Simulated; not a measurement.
MgGaPt: input and output

input.yaml

```yaml
crystal:
  lattice:
    - [4.23553318, 0.02277276, -0.07251788]
    - [-2.09804402, 3.73795603, -0.03282878]
    - [-0.09342883, -0.10277891, 5.73785668]
  atoms:
    - { symbol: Ga, position: [0.328328, 0.652291, 0.744566] }
    - { symbol: Ga, position: [0.650953, 0.336052, 0.245265] }
    - { symbol: Pt, position: [0.316355, 0.664832, 0.258621] }
    - { symbol: Pt, position: [0.657376, 0.315042, 0.750741] }
    - { symbol: Mg, position: [0.997199, 0.015537, 0.003325] }
    - { symbol: Mg, position: [0.01322, 0.014211, 0.510294] }
kpoints:
  mp_grid: { grid: [5, 5, 3], shift: [0.5, 0.0, 0.0] }
magnetization:
  spin_polarized: false
scf:
  occupations: { method: fermi_dirac }
  lower_state_search: "off"
  max_iter: 200
hamiltonian:
  pseudopotentials: { kind: paw }
  xc: r2scan
basis:
  ecutwfc: 500
  fft_grid_basis: typed
output:
  forces: true
  stress: true
  eigenvalues: true
  populations: true
  elf: true
  write_potential: true
  volumetric_format: npy
  dos:
    e_range: [-12, 8]
    de: 0.05
    projected: { site_lists: { Ga: [Ga], Mg: [Mg], Pt: [Pt] } }
checkpoint:
  read: saved_state
```

The saved state is an earlier solution for the same cell, perhaps on another mesh. 

Parts of the output:

```
Pseudopotentials: kind: paw
Pseudopotential: Ga, paw, valence charge 13, recommended cutoff 500 eV (meta_gga), Ga.paw
Pseudopotential: Pt, paw, valence charge 18, recommended cutoff 500 eV (meta_gga), Pt.paw
Pseudopotential: Mg, paw, valence charge 10, recommended cutoff 500 eV (meta_gga), Mg.paw
Functional definition: r2SCAN
  exchange = r2scan_x(k0 = k0, k1 = k1, a1 = a1)
  correlation = r2scan_c
Crystal: 6 atoms, lattice volume = 91.062 Å³
Basis set: ecut = 500 eV, 2315 PW (Γ), exchange–correlation on 128×128×180 points (64 copies of the dense FFT grid, shifted against one another)
Bands: 50, of which v1, the nominal top of the filled ones, is band 41 counted from 1 (40 counted from 0)
Symmetry: 1 space group operations
Space group: P1 (ITA 1), of the structure as read, at distance tolerance 4.5e-5 Å
k-points: 38 of 75 (time reversal used)
Initial density: read from a saved state, or passed on in memory by an earlier SCF of this step, an earlier step, the calling program or the single point that the run made first
Functional: x = r2scan, c = r2scan; τ floored in thin density (d = 2e-4 eV/Å³)
SCF iter   1: F=-36511.0968 eV  Δρ=1.01e-3  dr2=2.51e-4  dr2_τ=1.98e-3
SCF iter   2: F=-36511.0971 eV  Δρ=5.72e-4  dr2=1.19e-4  dr2_τ=2.18e-5
SCF iter   3: F=-36511.0971 eV  Δρ=1.22e-4  dr2=1.39e-5  dr2_τ=2.56e-6
SCF iter   4: F=-36511.0971 eV  Δρ=5.92e-5  dr2=2.34e-6  dr2_τ=4.67e-7
SCF iter   5: F=-36511.0971 eV  Δρ=2.24e-5  dr2=3.65e-7  dr2_τ=4.96e-8
SCF iter   6: F=-36511.0971 eV  Δρ=1.08e-5  dr2=1.01e-7  dr2_τ=8.17e-9
SCF iter   7: F=-36511.0971 eV  Δρ=3.78e-6  dr2=1.79e-8  dr2_τ=3.37e-10
Free energy (F): -36511.0971 eV
Harris-Foulkes:  -36511.0971 eV  (|F-HF|=3.74e-9)
Internal energy: -36511.0443 eV  (E = F + TS)
E sigma→0 (E₀):  -36511.0707 eV
Entropy (-TS):   -0.0528 eV (-8.806 meV/atom)
Fermi energy:    15.1412 eV
--- Per-component energies (eV) ---
  E_band       = -1098.2867
  E_kinetic    = 1671.6094
  E_local      = -9662.9166  (includes V_loc(G=0)·N_el)
  E_nonlocal   = 1445.2717
  E_hartree    = 3903.5556
  E_xc         = -687.4677
  E_vxc        = -887.2320  (∫ρ·V_xc dr)
  E_paw        = -23557.9167  (= ΣΔE_a)
  E_vpaw       = -1529.0510  (= ΣTr[D̂ρ^β])
  E_aug_tail   = 0.0002  (compensation charges beyond the density's cutoff)
  E_vtau       = 56.9224  (kinetic-family band-sum trace: ∫τ·v_τ [+ j·A + Jᵃ·Aᵃ] dr)
  E_ewald      = -9621.3588
  E_core_change = -1.8215  (= ΣΔE_core)
  E_smearing   = -0.0528  (= −TS)
--- Stress (GPa, compression-positive) ---
       13.1387      -0.9583       1.3805
       -0.9583      10.0195       1.7507
        1.3805       1.7507       6.5522
  P = ⅓ Tr σ = 9.9035 GPa (99.035 kbar)
```

Origin: a known structure type with other elements, at an estimated volume, so it need not be a known compound. Caveats: the k mesh is coarse if the cell is a metal.

Time and hardware: the run behind this (6 atoms in its input) took 56 s on one thread (processor not recorded). The program was a development build.
